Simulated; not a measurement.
## Coordination and Ta-181 quadrupole coupling in Ta5N6 under strain

Cell: an entry of the Crystallography Open Database (COD), relaxed with PBE at fixed cell and then changed (z compressed by 1 %, ions relaxed).

```cif
data_structure
_symmetry_space_group_name_H-M 'P 1'
_symmetry_Int_Tables_number 1
_cell_length_a 5.1760
_cell_length_b 5.1760
_cell_length_c 10.2495
_cell_angle_alpha 90.000
_cell_angle_beta 90.000
_cell_angle_gamma 120.000
_cell_volume 237.80
loop_
_atom_site_label
_atom_site_type_symbol
_atom_site_fract_x
_atom_site_fract_y
_atom_site_fract_z
_atom_site_occupancy
Ta1 Ta 0.33333 0.66667 0.00000 1
Ta2 Ta 0.66667 0.33333 0.50000 1
Ta3 Ta 0.66667 0.33333 0.00000 1
Ta4 Ta 0.33333 0.66667 0.50000 1
Ta5 Ta 0.32475 0.00000 0.25000 1
Ta6 Ta 0.32475 0.32475 0.75000 1
Ta7 Ta 0.00000 0.32475 0.25000 1
Ta8 Ta 0.67525 0.00000 0.75000 1
Ta9 Ta 0.67525 0.67525 0.25000 1
Ta10 Ta 0.00000 0.67525 0.75000 1
N11 N 0.33681 0.00000 0.62112 1
N12 N 0.33681 0.33681 0.12112 1
N13 N 0.00000 0.33681 0.62112 1
N14 N 0.66319 0.00000 0.12112 1
N15 N 0.66319 0.66319 0.62112 1
N16 N 0.00000 0.66319 0.12112 1
N17 N 0.00000 0.66319 0.37888 1
N18 N 0.66319 0.66319 0.87888 1
N19 N 0.66319 0.00000 0.37888 1
N20 N 0.00000 0.33681 0.87888 1
N21 N 0.33681 0.33681 0.37888 1
N22 N 0.33681 0.00000 0.87888 1
```

Atoms are numbered from 1 in the order listed; like atoms form one site, named after its first atom.

Level of theory: DFT, PBE, plane waves and PAW, scalar-relativistic, 420 eV cutoff, Γ-centred 8×8×4 k-points, Fermi–Dirac smearing 0.05 eV.

Q(Ta-181) = 3170 mb.

Task: Order the Ta environments from the weakest to the strongest quadrupole coupling.
A. Ta1: 6 N at 2.12 Å
B. Ta5: 6 N at 2.16–2.19 Å

Result: A (39.2 MHz, η = 0.00), B (656 MHz, η = 0.17).

An axis of threefold or higher order runs through Ta1, so V_zz lies along it and η is zero.

The run finds no gap above 0.1 eV (a metal, or nearly one), so the gradients can move by 10 % or more with the k-mesh. Without spin–orbit coupling the gradients at and beside Ta can be off by some per cent, at some sites by more. With these PAW files V_zz is typically within 2 to 3 % of all-electron values, but misses above 10 % occur on Ta. At this changed cell the PBE pressure is 10 GPa.

Timing: the run behind this (22 atoms in its input) needed 14 s (wall time) on 4 threads of AMD EPYC 9R45 (Zen 5), with a peak memory of 1.4 GiB. Launch command: `dft run input.yaml --threads 4 --pin off --max-ram 8192MiB --backend cpu --events-out ev --progress --plain --runs-dir out`. The host was shared, so the time is rough. The program was a development build.
